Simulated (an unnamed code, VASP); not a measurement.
InAs in VASP and in the unnamed code

```
In As
1.0
     0.00000    6.03600    6.03600
     6.03600    0.00000    6.03600
     6.03600    6.03600    0.00000
In As
8 8
Direct
  0.00000 0.00000 0.00000
  0.00000 0.00000 0.50000
  0.00000 0.50000 0.00000
  0.00000 0.50000 0.50000
  0.50000 0.00000 0.00000
  0.50000 0.00000 0.50000
  0.50000 0.50000 0.00000
  0.50000 0.50000 0.50000
  0.12500 0.12500 0.12500
  0.12500 0.12500 0.62500
  0.12500 0.62500 0.12500
  0.12500 0.62500 0.62500
  0.62500 0.12500 0.12500
  0.62500 0.12500 0.62500
  0.62500 0.62500 0.12500
  0.62500 0.62500 0.62500
```

Alike in both runs: task electric field gradients; functional PBE; k mesh 4 × 4 × 4; occupations fermi-dirac, width 0.05 eV; no spin polarisation.

```csv
,VASP,unnamed code
version,VASP 6.6.1,unnamed code
potentials or method,"VASP PAW PBE potentials, release 64 (In_d, As)","plane-wave PAW, scalar-relativistic"
plane-wave cutoff (eV),520,420
valence electrons in the cell,144,224
```

```csv
,VASP,unnamed code,unnamed code less VASP
Vzz of the field gradient on the site that differs most (V/Å²),0.0,0.0,0.00
```

The two sets of potentials don't hold the same shells in valence. The unnamed code warned: «gradients_without_spin_orbit».

Run times:

|  | VASP | unnamed code |
| --- | --- | --- |
| wall time | not given | 268 s |
| run on | 1 core | 1 thread |
| processor | Intel Xeon 6975P-C (Granite Rapids) | Intel Xeon Platinum 8259CL (Skylake/Cascade Lake) |
| launch command | `mpirun -np 1 vasp_std > vasp.out` | `dft run input.yaml --threads 1 --pin off --max-ram 3072MiB --backend cpu --events-out ev --progress --plain --runs-dir out` |

Each time is that of a single run on a host shared with other jobs, which can slow it. A run may also have computed things that aren't shown. The unnamed code was a development build.
